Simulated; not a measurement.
## Formation energy of zincblende-structured LaN

Level of theory: DFT, r²SCAN, scalar-relativistic, no spin polarisation; plane waves to 500 eV with PAW datasets, Γ-centred 8×8×8 mesh, 0.05 eV Gaussian smearing. The datasets are the program's generated set soft_2.

The start was a prototype's sites filled with these elements. The Crystallography Open Database lists the compound in space group Fm-3m (rock salt), so this is a trial structure.

The structure is cubic, space group F-43m (No. 216). Conventional cell: a = 5.605 Å, b = 5.605 Å, c = 5.605 Å, α = 90.00°, β = 90.00°, γ = 90.00°. Around La (site symmetry -43m) lie 4 N at 2.43 Å. Around N (site symmetry -43m) lie 4 La at 2.43 Å. (Shells end 15 % past the nearest neighbour.)

The elements were computed in their standard states (gases as isolated molecules) with the same datasets, cutoff and functional. Absolute energies hang on the potentials; compare differences alone.

Energy of the relaxed cell (2 atoms, smearing extrapolated to zero): -6652.365 eV. Elements, in eV/atom: La -6264.678, N -384.812.

Question: What is the formation energy?

Answer: [-6652.365 − (1 × -6264.678 + 1 × -384.812)] / 2 = -1.44 eV/atom, or -139 kJ per mole of atoms.

The value is for 0 K, without zero-point energy and without any correction for the binding of gas molecules. The functional's error in the binding of N₂ enters directly. A negative value shows stability against the elements alone, not against other compounds or structures.

Bader charges against formal ones: La +1.77 (+3), N −1.77 (−3). The cations give up 59 % of the formal charge; Bader charges stay under formal ones because the anions' density reaches into the cations' basins, the more so the higher the formal charge and the softer the anion.

Formal charges La³⁺, N³⁻ balance and leave closed shells on every ion, so a band insulator is expected, and the gap is 1.51 eV.

Semilocal functionals underestimate band gaps, commonly by a third or more. For elements this heavy, spin–orbit coupling would shift levels and gaps; it isn't included here.

The r2SCAN single point behind this (2 atoms in its input) took 16 s of wall time on 2 threads of Arm Neoverse V1, with a peak memory of 0.43 GiB. Command: `dft run input.yaml --threads 2 --pin off --max-ram 2662MiB --backend cpu --events-out ev --progress --plain --runs-dir out`. The host was shared, so the time is rough. The program was a development build.
